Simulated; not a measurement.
Computed with an electronic-structure code, DFT PBE, scalar-relativistic, plane waves, PAW. Settings: cutoff 420 eV, Γ-centred meshes spaced at most about 0.3 Å⁻¹, and about 0.25 Å⁻¹ or finer for metals (2π included), Gaussian smearing. No spin polarisation.

Each guess is relaxed in cell and atoms at zero pressure, on a coarse mesh first where it starts far from rest and then on a converged one. The steps can't lower the symmetry of the start, but it can rise. Energies are static (0 K, no zero-point motion).

Two unrelaxed guesses for LiSi4:

A.

```yaml
crystal:
  lattice:
    - [3.81689, 0.00000, 0.00000]
    - [0.32464, 3.89884, 0.00000]
    - [1.33648, 1.42628, 4.81109]
  atoms:
    - { symbol: Li, position: [0.00000, 0.25000, 0.91670] }
    - { symbol: Si, position: [0.39181, 0.72159, 0.59149] }
    - { symbol: Si, position: [0.43176, 0.63130, 0.05220] }
    - { symbol: Si, position: [0.18622, 0.27808, 0.43559] }
    - { symbol: Si, position: [0.86151, 0.69101, 0.25129] }
```

B.

```yaml
crystal:
  lattice:
    - [1.72854, -5.66649, 0.00000]
    - [1.72854, 5.66649, 0.00000]
    - [0.00000, 0.00000, 3.59586]
  atoms:
    - { symbol: Li, position: [0.50000, 0.50000, 0.00000] }
    - { symbol: Si, position: [0.09403, 0.90597, 0.50000] }
    - { symbol: Si, position: [0.90597, 0.09403, 0.50000] }
    - { symbol: Si, position: [0.19500, 0.80500, 0.00000] }
    - { symbol: Si, position: [0.80500, 0.19500, 0.00000] }
```

Task: Do they relax into the same structure? If not, which is lower?

Result: No. A ends lower, by 92 meV/atom. A: P1 at 14.3 Å³/atom → C2/m at 17.7 Å³/atom; B: Cmmm at 14.1 Å³/atom → Cmmm at 18.6 Å³/atom. Counting Si atoms around Li (those within 1.25 times the shortest such distance or 1.15 times the sum of covalent radii; the shortest distance is added where it is long for a bond), the end of A has Li 12 and the end of B has Li 12 from 2.9 Å. The end of A and the end of B both hold Si–Si bonds in all directions. End of A. Conventional cell: a = 8.149 Å, b = 6.186 Å, c = 3.781 Å, β = 112.0°. Around Li lie 8 Si at 2.79–2.85 Å and 4 Si at 3.08 Å; Si has 3 Si at 2.37–2.39 Å, 1 Si at 2.55 Å, 2 Li at 2.79–2.85 Å and 1 Li at 3.08 Å. End of B. Conventional cell: a = 3.824 Å, b = 12.776 Å, c = 3.807 Å. Li is surrounded by 8 Si at 2.93 Å and 4 Si at 3.13 Å; Si on its first site has 3 Si at 2.28–2.32 Å and 4 Li at 2.93 Å; Si on its second site has 4 Si at 2.32–2.39 Å and 2 Li at 3.13 Å.

Cells without such a test can be saddle points. Shaken at random and relaxed again, the end of A came back.
